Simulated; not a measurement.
Method: DFT PBE, scalar-relativistic, plane waves, PAW. Settings: cutoff 420 eV, Γ-centred meshes spaced at most about 0.3 Å⁻¹, and about 0.25 Å⁻¹ or finer for metals (2π included), Gaussian smearing. No spin polarisation in the final relaxations.

Each of these unrelaxed guesses is relaxed in cell and atoms within its symmetry. A guess keeps its type if space group and coordination stay and the shape of the cell changes little (axis ratios within about 15 %, angles within 6°); the volume may change.

1. Ti2SnTe3

Space group P-6m2 (No. 187). a = 4.605 Å, b = 4.605 Å, c = 9.148 Å, α = 90.00°, β = 90.00°, γ = 120.00°
```
atom  site  symmetry       x       y       z
  Ti    2i       3m. 0.6667  0.3333  0.2451
  Sn    1a      -6m2  0.0000  0.0000  0.0000
  Te    1b      -6m2  0.0000  0.0000  0.5000
  Te    1c      -6m2  0.3333  0.6667  0.0000
  Te    1d      -6m2  0.3333  0.6667  0.5000
```

2. InGa3P4

Space group I-42m (No. 121). a = 5.443 Å, b = 5.443 Å, c = 10.887 Å, α = 90.00°, β = 90.00°, γ = 90.00°
```csv
atom,site,symmetry,x,y,z
In,2b,-42m,0.5000,0.5000,0.0000
Ga,4d,-4..,0.0000,0.5000,0.2500
Ga,2a,-42m,0.0000,0.0000,0.0000
P,8i,..m,0.2500,0.7500,0.3750
```

3. Mg3Zn2Te5

Space group I4/mmm (No. 139). a = 4.152 Å, b = 4.152 Å, c = 29.362 Å, α = 90.00°, β = 90.00°, γ = 90.00°
| atom | site | symmetry | x | y | z |
| --- | --- | --- | --- | --- | --- |
| Mg | 4e | 4mm | 0.5000 | 0.5000 | 0.2000 |
| Mg | 2b | 4/mmm | 0.5000 | 0.5000 | 0.0000 |
| Zn | 4e | 4mm | 0.5000 | 0.5000 | 0.4000 |
| Te | 4e | 4mm | 0.5000 | 0.5000 | 0.3000 |
| Te | 4e | 4mm | 0.0000 | 0.0000 | 0.4000 |
| Te | 2a | 4/mmm | 0.0000 | 0.0000 | 0.0000 |

4. Ga3S2

Space group I4/mmm (No. 139). a = 5.343 Å, b = 5.343 Å, c = 5.425 Å, α = 90.00°, β = 90.00°, γ = 90.00°
```csv
atom,site,symmetry,x,y,z
Ga,4c,mmm.,0.0000,0.5000,0.0000
Ga,2b,4/mmm,0.0000,0.0000,0.5000
S,4e,4mm,0.0000,0.0000,0.6514
```

5. Ti2SnTe3

Space group I4/mmm (No. 139). a = 5.989 Å, b = 5.989 Å, c = 9.047 Å, α = 90.00°, β = 90.00°, γ = 90.00°
```csv
atom,site,symmetry,x,y,z
Ti,4d,-4m2,0.0000,0.5000,0.2500
Sn,2b,4/mmm,0.5000,0.5000,0.0000
Te,4e,4mm,0.5000,0.5000,0.2246
Te,2a,4/mmm,0.0000,0.0000,0.0000
```

6. GaGeO4

Space group F-43m (No. 216). a = 6.768 Å, b = 6.768 Å, c = 6.768 Å, α = 90.00°, β = 90.00°, γ = 90.00°
| atom | site | symmetry | x | y | z |
| --- | --- | --- | --- | --- | --- |
| Ga | 4a | -43m | 0.0000 | 0.0000 | 0.0000 |
| Ge | 4c | -43m | 0.2500 | 0.2500 | 0.2500 |
| O | 16e | .3m | 0.8750 | 0.3750 | 0.1250 |

Question: Which keep their type?

Answer: Guesses 2, 3 and 6 keep their type.

```tsv
guess	kept	start group	end group	V start (Å³/atom)	V end	b/a and c/a, end over start	nearest neighbours start	nearest neighbours end
1	no	P-6m2	P-6m2	28.0	25.2	1.00, 0.58	Sn 3, Te 3, Ti 12	Sn 11, Te 5/11, Ti 1
2	yes	I-42m	I-42m	20.2	22.2	1.00, 1.00	Ga 4, In 4, P 4	Ga 4, In 4, P 4
3	yes	I4/mmm	I4/mmm	25.3	25.7	1.00, 1.01	Mg 6, Te 6, Zn 6	Mg 6, Te 6, Zn 6
4	no	I4/mmm	I4/mmm	15.5	20.2	1.00, 1.41	Ga 2/8, S 1	Ga 6, S 2
5	no	I4/mmm	I4/mmm	27.0	30.5	1.00, 3.09	Sn 2, Te 1/2, Ti 4	Sn 6, Te 4, Ti 8
6	yes	F-43m	F-43m	12.9	11.1	1.00, 1.00	Ga 16, Ge 16, O 6	Ga 16, Ge 16, O 6
```

Neighbours count within 15 % of an atom's shortest distance; end groups are read at 0.02 Å (0.05 Å in metals).

These runs have no spin–orbit coupling, which can matter for Te. In Ga3S2 I4/mmm, GaGeO4 F-43m an odd number of electrons in the primitive cell allows no gap without spin; a larger cell or a magnetic state could open one. A magnetic state wasn't ruled out in cells without spin, among them GaGeO4 F-43m. Cells relaxed within their symmetry can be saddle points.

In counts of neighbours, a slash parts the counts of unlike sites.

Run times: 6 of the runs behind this (PBE cell relaxation; inputs of 5 to 10 atoms) took 64 s to 11 min of wall time each (median 8 min), on 1 to 4 threads of AMD EPYC (Zen 3) or Intel Xeon at 2.5 GHz (Skylake/Cascade Lake). Launch command of the longest: `dft run input.yaml --threads 1 --pin off --max-ram 2560MiB --backend cpu --events-out ev --progress --plain --runs-dir out`. The hosts were shared with other jobs. The program was a development build.
